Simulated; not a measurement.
# Is this GaF3 structure a true minimum?

It was reached by relaxing an invented guess, and it needn't be the stable form of this composition.

These are results of an electronic-structure code, DFT PBE, scalar-relativistic, plane waves, PAW, not measurements. Cutoff 420 eV; k points 6×4×4 on the computed 12-atom cell (Γ-centred); Gaussian smearing, width 0.02 eV; no spin polarisation.

The cell below (12 atoms, space group Pmmm (No. 47)) is relaxed within its symmetry.

```
Ga F
1.0
     3.81853    0.00000    0.00000
     0.00000    6.31180    0.00000
     0.00000    0.00000    7.51816
Ga F
3 9
Cartesian
  0.0000 0.0000 1.8627
  0.0000 0.0000 5.6555
  0.0000 3.1559 0.0000
  1.9093 0.0000 1.9587
  0.0000 0.0000 0.0000
  0.0000 0.0000 3.7591
  0.0000 4.4006 1.5269
  0.0000 1.9112 1.5269
  1.9093 0.0000 5.5595
  0.0000 4.4006 5.9912
  0.0000 1.9112 5.9912
  1.9093 3.1559 0.0000
```

For the test it was strained at random (σ = 1.5 % a component), the atoms were moved at random (σ = 0.10 Å), and all was relaxed again on a coarse 4×2×2 mesh (in the run’s order of axes) with 0.10 eV smearing, with no symmetry imposed.

Q: Does it come back?

A: It returns, within 1 meV/atom of the unmoved cell on that mesh and with the same symmetry when read at 0.1 Å (P1 at 0.01 Å, so small strains and shifts remain). So it is stable against the distortions that fit this cell and that this random move excites. Modes that don't fit the cell aren't tested.

Wall times with 12 atoms in the input, where recorded: PBE single point, 2.8 s; PBE cell relaxation (2 runs), 20 to 25 s each. They ran on 4 threads of Arm Neoverse V1. Launch command: `dft run input.yaml --threads 4 --pin off --max-ram 8192MiB --backend cpu --events-out ev --progress --plain --runs-dir out`. The times give a sense of scale, and aren't a controlled comparison. The hosts were shared with other jobs. The program was a development build.
